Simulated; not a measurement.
Polymorphs of TiRu3O8

Level of theory: DFT PBE, scalar-relativistic, plane waves, PAW. Settings: cutoff 420 eV, Γ-centred meshes spaced at most about 0.3 Å⁻¹, and about 0.25 Å⁻¹ or finer for metals (2π included), Gaussian smearing. Spin is collinear in cells that carry moments; the others ran without spin or lost their moments.

Energies over the elements count from the elements' standard structures at the same level (O₂ as a molecule), with no fitted energy shifts.

All energies are static (0 K, no zero-point motion). Larger cells and other orderings weren't all tried, so the list isn't exhaustive. The k mesh leaves some 4 meV/atom of noise in the energy of each metallic cell. Another magnetic order may lie lower.

Invented guesses were relaxed alike, and ends that match in structure, energy and magnetic state were merged. ΔE counts from the first row. Coordination counts O atoms around Ru and Ti (those within 1.25 times the shortest such distance or 1.15 times the sum of covalent radii, 1.27 where that leaves under three). The ends were matched against large subsets of the Crystallography Open Database and the Materials Project, so a missing match doesn't prove that a structure is unreported.

| # | reached from | type and space group | atoms | Å³/atom | coordination | ΔE (meV/atom) | gap on mesh (eV) | moments | in databases | checks |
| --- | --- | --- | --- | --- | --- | --- | --- | --- | --- | --- |
| 1 | Ti and Ru ordered on rutile sites | Immm (No. 71) | 12 | 10.7 | Ti 6, Ru 6 | 0 | 0.00 | none | no match | - |
| 2 | Ti and Ru ordered on rutile sites | Cmmm (No. 65) | 12 | 10.7 | Ti 6, Ru 6 | 2 | 0.00 | opposed, 0.4 μB | no match | imaginary modes on a 2×2×1 q mesh (to 89i cm⁻¹) |
| 3 | Ti and Ru ordered on anatase sites | P-4m2 (No. 115) | 12 | 12.1 | Ti 6, Ru 6 | 114 | 0.00 | none | no match | phonons real on a 2×2×1 q mesh, imaginary between its points (to 24i cm⁻¹, which can come from the interpolation) |

The first two are tied within the noise. The first: Space group Immm (No. 71), orthorhombic, a = 5.881 Å, b = 6.612 Å, c = 6.618 Å. Around Ti lie 4 O at 1.94 Å, 2 O at 2.08 Å and 2 Ru at 2.94 Å; around Ru on a site of symmetry 2mm lie 6 O at 1.98 Å; around Ru on a site of symmetry mmm lie 2 O at 1.90 Å, 4 O at 2.02 Å and 2 Ti at 2.94 Å; around O on a site of symmetry m lie 1 Ti at 1.94 Å and 2 Ru at 1.98–2.02 Å; O on a site of symmetry mm2 is surrounded by 3 Ru at 1.90–1.98 Å; 1 more site not described. Its energy over the elements is −1.47 eV/atom. Whether it is stable depends on the other phases of the system, which aren't compared here. An observed structure of this formula, if there is one, may be missing.

```
Ti Ru O
1.0
    -2.94063    3.30594    3.30898
     2.94063   -3.30594    3.30898
     2.94063    3.30594   -3.30898
Ti Ru O
1 3 8
Direct
  0.50000 0.50000 0.00000
  0.00000 0.73677 0.73677
  0.00000 0.26323 0.26323
  0.50000 0.00000 0.50000
  0.70047 0.74019 0.44066
  0.70047 0.25981 0.96028
  0.21324 0.71324 0.50000
  0.18570 0.18570 0.00000
  0.29953 0.74019 0.03972
  0.29953 0.25981 0.55934
  0.78676 0.28676 0.50000
  0.81430 0.81430 0.00000
```

The second: Space group Cmmm (No. 65), orthorhombic, a = 6.590 Å, b = 6.598 Å, c = 5.919 Å. Ti is surrounded by 6 O at 1.96–2.03 Å and 2 Ru at 2.96 Å; Ru on a site of symmetry mm2 is surrounded by 6 O at 1.98–1.99 Å; Ru on a site of symmetry mmm is surrounded by 6 O at 1.91–2.00 Å and 2 Ti at 2.96 Å; O on a site of symmetry m has 1 Ti at 1.96 Å and 2 Ru at 1.98–2.00 Å; 2 more sites not described. Counting O atoms around Ru and Ti, the first and the second both have Ti 6, Ru 6. Shaken at random and relaxed again, row 1 came back. Shaken at random and relaxed again, row 2 came back. Shaken at random and relaxed again, row 3 came back. Cells without such a test can be saddle points.

```yaml
crystal:
  lattice:
    - [3.29518, -3.29879, 0.00000]
    - [3.29518, 3.29879, 0.00000]
    - [0.00000, 0.00000, 5.91917]
  atoms:
    - { symbol: Ti, position: [0.50000, 0.50000, 0.50000] }
    - { symbol: Ru, position: [0.00000, 0.00000, 0.24037] }
    - { symbol: Ru, position: [0.00000, 0.00000, 0.75963] }
    - { symbol: Ru, position: [0.50000, 0.50000, 0.00000] }
    - { symbol: O, position: [0.70038, 0.29962, 0.25456] }
    - { symbol: O, position: [0.70038, 0.29962, 0.74544] }
    - { symbol: O, position: [0.21009, 0.21009, 0.00000] }
    - { symbol: O, position: [0.19124, 0.19124, 0.50000] }
    - { symbol: O, position: [0.78991, 0.78991, 0.00000] }
    - { symbol: O, position: [0.80876, 0.80876, 0.50000] }
    - { symbol: O, position: [0.29962, 0.70038, 0.25456] }
    - { symbol: O, position: [0.29962, 0.70038, 0.74544] }
```
